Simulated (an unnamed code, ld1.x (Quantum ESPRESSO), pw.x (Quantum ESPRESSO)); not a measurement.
**Equation-of-state test of one PAW potential (aluminium)**

```
Element                 : aluminium
Generator               : ld1.x (Quantum ESPRESSO) 7.5
Type                    : PAW
Functional              : PBE
Relativity              : scalar-relativistic
Frozen core             : [Ne]
Valence charge          : 3
Reference configuration : 3s2 3p1
Partial waves           : 3s (bound): rcut 1.50, rcutus 1.95 bohr; 3s channel at 1.5 Ry: rcut 1.50, rcutus 1.95 bohr; 3p (bound): rcut 1.75, rcutus 2.00 bohr; 3p channel at 0.35 Ry: rcut 1.75, rcutus 2.00 bohr; 3d channel at 0.3 Ry: rcut 1.55, rcutus 1.75 bohr; 3d channel at 2.85 Ry: rcut 1.55, rcutus 1.75 bohr
Local potential         : all-electron potential smoothed inside 1.60 bohr (lloc = -1)
Core correction         : Bessel-smoothed model core inside 1.35 bohr
Augmentation charge     : PSQ, radius 1.65 bohr
```

Atomic tests: cutoffs needed: 8 Ry and 10 Ry (the cutoffs (Ry, on a coarse ladder) from which the occupation-weighted sum of valence levels, in a spherical-Bessel basis at the reference potential, stays within 10 and 1 mRy of its value at 400 Ry); ghost test: no extra level below or beside the all-electron valence levels (s, p, d, f tested) (spherical-Bessel basis up to 400 Ry, 20 bohr box); largest excitation error: -19 meV (all-electron minus pseudo) for 3s1 3p0, out of 7 test configurations.

Crystal test: bcc Al in pw.x 7.5, no spin, 14³ k-points, Fermi–Dirac smearing 0.01 Ry, cutoffs 40/320 Ry. The reference is all-electron LAPW (unnamed code) with the same functional, mesh and smearing; V0 and B0 come from Birch–Murnaghan fits to the pressures at five volumes. Errors are pseudo minus all-electron; Δ is the rms difference of the E(V) curves that follow from these fits, minima aligned, over ±6 % about the mean V0. Mesh and smearing are coarse, so the numbers serve the comparison and aren't converged zero-temperature values; the lattice is a test structure that the element need not adopt.

```csv
V (Å³/atom),P all-electron (GPa),P pseudo (GPa)
16.098,4.02,4.09
16.521,1.91,1.96
16.945,0.07,0.11
17.369,-1.53,-1.51
17.792,-2.94,-2.93
```

All-electron: a0 = 3.237 Å (V0 = 16.96 Å³/atom), B0 = 68.4 GPa.

Pseudopotential: mean pressure error (GPa): +0.04; a0 (Å): 3.238; a0 error (%): +0.02; B0 error (%): +0.5; Δ (meV/atom): 0.1.

Question: At the middle volume, how do free energy and pressure move when the wave cutoff is lowered (ecutrho held at 320 Ry)?

Answer:

| cutoff (Ry) | shift of F (meV/atom) | shift of P (GPa) |
| --- | --- | --- |
| 18 | +11.1 | -0.03 |
| 24 | +2.3 | -0.03 |
| 32 | +0.4 | -0.01 |

Input at the middle volume:

```
&control
  calculation='scf', prefix='x', pseudo_dir='./', outdir='./tmp', tstress=.true., disk_io='none'
/
&system
  ibrav=0, nat=1, ntyp=1, ecutwfc=40, ecutrho=320, nbnd=8,
  occupations='smearing', smearing='fd', degauss=0.01
/
&electrons
  conv_thr=1e-09, mixing_beta=0.4, electron_maxstep=70
/
ATOMIC_SPECIES
Al 1.0 Al.UPF
CELL_PARAMETERS angstrom
  -1.61805716 1.61805716 1.61805716
  1.61805716 -1.61805716 1.61805716
  1.61805716 1.61805716 -1.61805716
ATOMIC_POSITIONS crystal
Al 0.0000 0.0000 0.0000
K_POINTS automatic
14 14 14 0 0 0
```

```bash
pw.x < Al.scf.in > Al.scf.out
```

Lines of the output:

```
Message from routine setup:
     using ibrav=0 with symmetry is DISCOURAGED, use correct ibrav instead
     lattice parameter (alat)  =       5.2961  a.u.
     unit-cell volume          =     114.3505 (a.u.)^3
     number of electrons       =         3.00
     number of Kohn-Sham states=            8
     kinetic-energy cutoff     =      40.0000  Ry
     charge density cutoff     =     320.0000  Ry
     scf convergence threshold =      1.0E-09
     Exchange-correlation= SLA  PW   PBX  PBC
     number of k points=   104  Fermi-Dirac smearing, width (Ry)=  0.0100
     iteration #  1     ecut=    40.00 Ry     beta= 0.40
     total energy              =     -39.49709047 Ry
     estimated scf accuracy    <       0.00505002 Ry
     iteration #  2     ecut=    40.00 Ry     beta= 0.40
     total energy              =     -39.49652841 Ry
     estimated scf accuracy    <       0.00164088 Ry
     iteration #  3     ecut=    40.00 Ry     beta= 0.40
     total energy              =     -39.49657059 Ry
     estimated scf accuracy    <       0.00000113 Ry
     iteration #  4     ecut=    40.00 Ry     beta= 0.40
     total energy              =     -39.49657098 Ry
     estimated scf accuracy    <       0.00000004 Ry
     iteration #  5     ecut=    40.00 Ry     beta= 0.40
     the Fermi energy is     7.6341 ev
!    total energy              =     -39.49657099 Ry
     estimated scf accuracy    <          1.1E-10 Ry
     smearing contrib. (-TS)   =      -0.00174067 Ry
     convergence has been achieved in   5 iterations
          total   stress  (Ry/bohr**3)                   (kbar)     P=        1.08
     Message from routine punch:
     Nothing written, as per user request (disk_io='none')
```

The run at the middle volume (104 k-points, 5 iterations) took about 6.3 s on one core of a shared host (Intel(R) Xeon(R) Platinum 8488C, 192 threads, 1488 GiB, load 87).
